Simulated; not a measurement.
Method: DFT PBE, scalar-relativistic, plane waves, PAW. Cutoff 420 eV, Γ-centred meshes of about 0.25 Å⁻¹ or finer for metals and 0.3 Å⁻¹ for insulators (2π included), Gaussian smearing. No spin polarisation.

These are static total energies at zero pressure.

Compare these two cells of Cu3Mo2, each relaxed at this level.

A.

```
Cu Mo
1.0
     1.59554   -2.09881    0.00000
     1.59554    2.09881    0.00000
     0.00000    0.00000   20.54923
Cu Mo
6 4
Direct
  0.25000 0.75000 0.04587
  0.75000 0.25000 0.13772
  0.25000 0.75000 0.23037
  0.75000 0.25000 0.95413
  0.75000 0.25000 0.76963
  0.25000 0.75000 0.86228
  0.25000 0.75000 0.44417
  0.75000 0.25000 0.33357
  0.75000 0.25000 0.55583
  0.25000 0.75000 0.66643
```

B.

```
Cu Mo
1.0
     2.70173    0.00000    0.00000
    -1.35087    2.33977    0.00000
     0.00000    0.00000   21.98464
Cu Mo
6 4
Direct
  0.00000 0.00000 0.86286
  0.33333 0.66667 0.77075
  0.33333 0.66667 0.04558
  0.00000 0.00000 0.13714
  0.66667 0.33333 0.22925
  0.66667 0.33333 0.95442
  0.33333 0.66667 0.33144
  0.66667 0.33333 0.44379
  0.33333 0.66667 0.55621
  0.66667 0.33333 0.66856
```

Question: Which form is favoured at zero pressure, and by what margin per atom?

Answer: A is lower, by 118 meV/atom. A has Cu and Mo ordered on bcc sites, space group Cmme (No. 67), 13.8 Å³/atom and no gap on its mesh; B has space group P-3m1 (No. 164), 13.9 Å³/atom and no gap. Counting all near atoms (those within 1.25 times the shortest distance at each site; a plus sign parts nearer from farther groups; a slash parts the counts of unlike sites), A has Cu 12, Mo 14/8+6 and B has Cu 12, Mo 12. Even the lower one lies +0.11 eV/atom against the reference forms of the elements (uncorrected), so neither is stable at this level. In A, Cu on its first site is surrounded by 4 Cu at 2.47 Å, 4 Cu at 2.64 Å, 4 Cu at 2.82 Å and 2 Cu at 3.19 Å; Cu on its second site has 4 Cu at 2.47–2.48 Å, 4 Cu at 2.64 Å, 4 Cu at 2.82–2.83 Å and 2 Cu at 3.19 Å; Mo on its first site is surrounded by 8 Mo at 2.64–2.79 Å and 6 Mo at 3.09–3.19 Å; 2 more sites not described. In B, around Cu on its first site lie 12 Cu at 2.55–2.70 Å; Cu on its second site is surrounded by 9 Cu at 2.56–2.70 Å and 3 Mo at 2.73 Å; Mo on its first site has 6 Mo at 2.70 Å, 3 Cu at 2.73 Å and 3 Mo at 2.92 Å; 2 more sites not described. Both come from trial cells of a structure search.

Trial moments fell under 0.15 μB along the way in Cmme and P-3m1; another start might hold them. With atoms moved at random, A came back. B had no clear such test and can be a saddle point.

Wall times with 10 atoms in the input, where recorded: PBE single point (2 runs), 24 to 46 s each; PBE cell relaxation (2 runs), 2.6 to 8.6 min each. They ran on one thread of Intel Xeon Platinum 8259CL (Skylake/Cascade Lake). Launch command: `dft run input.yaml --threads 1 --pin off --max-ram 2560MiB --backend cpu --events-out ev --progress --plain --runs-dir out`. Each time covers all that its run computed. The hosts were shared, and the program was a development build.
